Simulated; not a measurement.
An input:

```yaml
crystal:
  lattice:
    - [3.6408938953, 0.0, 0.0]
    - [-1.8204469476, 3.1531066058, 0.0]
    - [0.0, 0.0, 3.5482184301]
  atoms:
    - { symbol: As, position: [0.3333333333, 0.6666666667, 0.25] }
    - { symbol: As, position: [0.6666666667, 0.3333333333, 0.75] }
hamiltonian:
  xc: r2scan
  pseudopotentials:
    kind: paw
    paw:
      As: "pseudopotentials/As.paw"
basis:
  ecutwfc: 500
  fft_grid_basis: typed
kpoints:
  mp_grid: { grid: [5, 5, 5], shift: [0, 0, 0] }
magnetization:
  spin_polarized: false
scf:
  occupations: { method: fermi_dirac, width: 0.1 }
```

Terminal output

```
Engine: dft, aarch64-unknown-linux-gnu
Pseudopotentials: kind: paw
Pseudopotential: As, paw, valence charge 15, recommended cutoff 500 eV (meta_gga) 
Functional definition: r2SCAN
  parameter k0 = 0.174
  parameter k1 = 0.065
  parameter a1 = 4.9479
  exchange = r2scan_x(k0 = k0, k1 = k1, a1 = a1)
  correlation = r2scan_c
Crystal: 2 atoms, lattice volume = 40.734 Å³
Basis set: ecut = 500 eV, 1057 PW (Γ), exchange–correlation on 108×108×108 points (64 copies of the dense FFT grid, shifted against one another)
Bands: 19, of which v1, the nominal top of the filled ones, is band 15 counted from 1 (14 counted from 0)
Symmetry: 24 space group operations
Space group: P63/mmc (ITA 194), of the structure as read, at distance tolerance 3.4e-5 Å
k-points: 15 of 125
Non-local potential: As, projectors of the file, l = 0: 2, l = 1: 2, l = 2: 3, l = 3: 1
PAW form: soft (Blöchl's): semilocal exchange-correlation on the pseudo side does not see the compensation charge
PAW frozen core: As, regenerated for the run's functional (the file was generated under x = pbe(κ = 0.804, μ = 0.2195149727645171), c = pbe(β = 0.06672455060314922))
PAW one-centre angular grid: As, 590 points (default); XC on 160 Gauss nodes
Initial density: superposition of atomic densities (neutral atoms: chi_scale 0, normalization atom), corrected by the library's trained network
Initial wavefunctions: pseudopotential atomic-orbital guess
Functional: x = r2scan, c = r2scan; τ floored in thin density (d = 2e-4 eV/Å³)
SCF iter   1: F=—  HF=-9728.440159 eV  |F-HF|=—  |Δ(HF+E_count)|=         —  Δρ=4.17e-3  dr2=4.33e-3  dr2_τ=1.34e-3  ethr=1.77e-3  ⟨swp⟩=5.2  Hψ=1232  notcnv=0
SCF iter   2: F=—  HF=-9728.462314 eV  |F-HF|=—  |Δ(HF+E_count)|=   2.22e-2  Δρ=2.90e-3  dr2=2.42e-3  dr2_τ=2.92e-5  ethr=1.44e-5  ⟨swp⟩=2.0  Hψ=690  notcnv=0
SCF iter   3: F=—  HF=-9728.463533 eV  |F-HF|=—  |Δ(HF+E_count)|=   1.22e-3  Δρ=1.23e-3  dr2=4.00e-4  dr2_τ=7.28e-6  ethr=8.06e-6  ⟨swp⟩=1.4  Hψ=291  notcnv=0
SCF iter   4: F=—  HF=-9728.463794 eV  |F-HF|=—  |Δ(HF+E_count)|=   2.62e-4  Δρ=5.45e-5  dr2=4.16e-7  dr2_τ=2.36e-8  ethr=1.33e-6  ⟨swp⟩=2.0  Hψ=358  notcnv=0
SCF iter   5: F=—  HF=-9728.463794 eV  |F-HF|=—  |Δ(HF+E_count)|=   1.40e-8  Δρ=8.04e-6  dr2=8.92e-9  dr2_τ=4.62e-10  ethr=1.39e-9  ⟨swp⟩=2.7  Hψ=483  notcnv=0
SCF iter   6: F=-9728.463794 eV  HF=-9728.463794 eV  |F-HF|=3.64e-12  |Δ(HF+E_count)|=   1.69e-8  Δρ=3.98e-7  dr2=6.24e-11  dr2_τ=8.76e-13  ethr=2.97e-11  ⟨swp⟩=1.0  Hψ=862  notcnv=0
SCF 1 converged in 6 iterations: F = -9728.463794 eV  dr2 = 6.24e-11
SCF converged after 6 iterations
Free energy (F): -9728.463794 eV
Harris-Foulkes:  -9728.463794 eV  (|F-HF|=3.64e-12)
Internal energy: -9728.430544 eV  (E = F + TS)
E sigma→0 (E₀):  -9728.447169 eV
Entropy (-TS):   -0.033250 eV (-16.625 meV/atom)
Fermi energy:    11.077281 eV
--- Per-component energies (eV) ---
  E_band       = -465.906274
  E_kinetic    = 204.334612
  E_local      = -3160.582155  (includes V_loc(G=0)·N_el)
  E_nonlocal   = -1340.549761
  E_hartree    = 1774.053072
  E_xc         = -147.972446
  E_vxc        = -168.604296  (∫ρ·V_xc dr)
  E_paw        = -3694.047140  (= ΣΔE_a)
  E_vpaw       = 442.351078  (= ΣTr[D̂ρ^β])
  E_aug_tail   = -0.000012  (compensation charges beyond the density's cutoff)
  E_vtau       = 9.038083  (kinetic-family band-sum trace: ∫τ·v_τ [+ j·A + Jᵃ·Aᵃ] dr)
  E_ewald      = -3360.751898
  E_core_change = -2.914816  (= ΣΔE_core)
  E_smearing   = -0.033250  (= −TS)
  E_closure    = -0.000000  (closes the sum)
  Σ components = -9728.463794   (vs F -9728.463794, Δ=0.00e0)
```

Launched by

```sh
dft run input.yaml --threads 4 --pin off --max-ram 8192MiB --backend cpu --events-out ev --progress --plain --runs-dir out
```

On 4 threads of Arm Neoverse V1 (shared host) this took about 0.66 s of wall time and 2 s of CPU time, with 0.34 GiB at the peak.
